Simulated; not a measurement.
# Sn2Pt: a short molecular-dynamics run

What does Sn2Pt do over 40 steps of 1 fs at constant energy, with velocities drawn for 900 K? The cell is a defect cell of 9 atoms, taken as it stands, without a relaxation.

Method: DFT PBE, plane waves, PAW, scalar-relativistic, no spin polarisation.

## (1) The system as given

The cell holds 9 atoms (Pt3Sn6): a = 4.401 Å, b = 4.407 Å, c = 13.280 Å, α = 90.91°, β = 90.50°, γ = 59.68°.

As a file:

```xyz
9
Lattice="2.1881 3.8180 -0.0194 -2.1943 3.8215 -0.0352 0.0474 -0.0942 13.2800" Properties=species:S:1:pos:R:3 pbc="T T T"
Sn   -2.1552    3.8255    3.2982
Sn    0.0262    7.5312    9.9077
Pt    0.0029    2.5464    1.8320
Pt    0.0473    5.0497    8.4955
Pt    0.0328    2.5779    4.7268
Sn    0.0717    2.5042   12.2939
Sn    0.0594    5.0745    5.6649
Sn    0.0216    2.4915    7.5488
Sn    0.0245    5.1091    0.9145
```

## (2) Molecular dynamics

input.yaml

```yaml
crystal:
  lattice:
    - [2.188146, 3.818008, -0.019368]
    - [-2.194258, 3.821537, -0.035218]
    - [0.047397, -0.09424, 13.279987]
  atoms:
    - { symbol: Sn, position: [0.009827, 0.997413, 0.25102] }
    - { symbol: Sn, position: [0.994325, 0.995807, 0.750157] }
    - { symbol: Pt, position: [0.334656, 0.335421, 0.139331] }
    - { symbol: Pt, position: [0.673698, 0.664134, 0.642468] }
    - { symbol: Pt, position: [0.345951, 0.33776, 0.357331] }
    - { symbol: Sn, position: [0.346051, 0.33242, 0.927134] }
    - { symbol: Sn, position: [0.679375, 0.659698, 0.429318] }
    - { symbol: Sn, position: [0.332386, 0.333927, 0.569808] }
    - { symbol: Sn, position: [0.675411, 0.663904, 0.07161] }
kpoints:
  mp_grid: { grid: [4, 4, 1] }
magnetization:
  spin_polarized: false
scf:
  occupations: { method: cold, width: 0.15 }
hamiltonian:
  pseudopotentials: { kind: paw }
  xc: pbe
basis:
  ecutwfc: 420
md:
  timestep: 1.0
  n_steps: 40
  ensemble: nve
  temperature: 900.0
  initial_velocities: maxwell_boltzmann
  seed: 689545
```

Run with:

```console
dft run input.yaml --threads 2 --pin off --max-ram 2560MiB --backend cpu --events-out ev --progress --plain --runs-dir out
```

What does the calculation give? Wanted: temperature, first and last step; temperature, second half; potential energy, second half; largest change of the total energy; mean square displacement, second half.

As calculated:

```
                             quantity                          value
                               length               40 steps of 1 fs
     temperature, first and last step                  900 and 607 K
             temperature, second half  mean 694 K, from 607 to 785 K
        potential energy, second half    +24 meV/atom from the start
   largest change of the total energy                  0.00 meV/atom
mean square displacement, second half          Sn 0.014, Pt 0.009 Å²
```

What this shows: The temperature starts at 900 K and averages 694 K in the second half, where it still falls, from 785 to 607 K. The total energy strays from its start by at most 0.00 meV/atom, under 0.1 % of the mean kinetic energy, which is good for a step of 1 fs. No atom gets farther than 0.21 Å from its start, with the drift of the whole removed, against a typical distance of 2.7 Å between sites at the start. A run of 40 fs with 9 atoms shows the motion but fixes no equilibrium value. The k-mesh is coarse for this cell.

The run behind this (9 atoms in its input) needed 85 s on 2 threads of Intel Xeon 6975P-C (Granite Rapids), with a peak memory of 0.72 GiB. The host was shared, so the time is rough. The program was a development build.
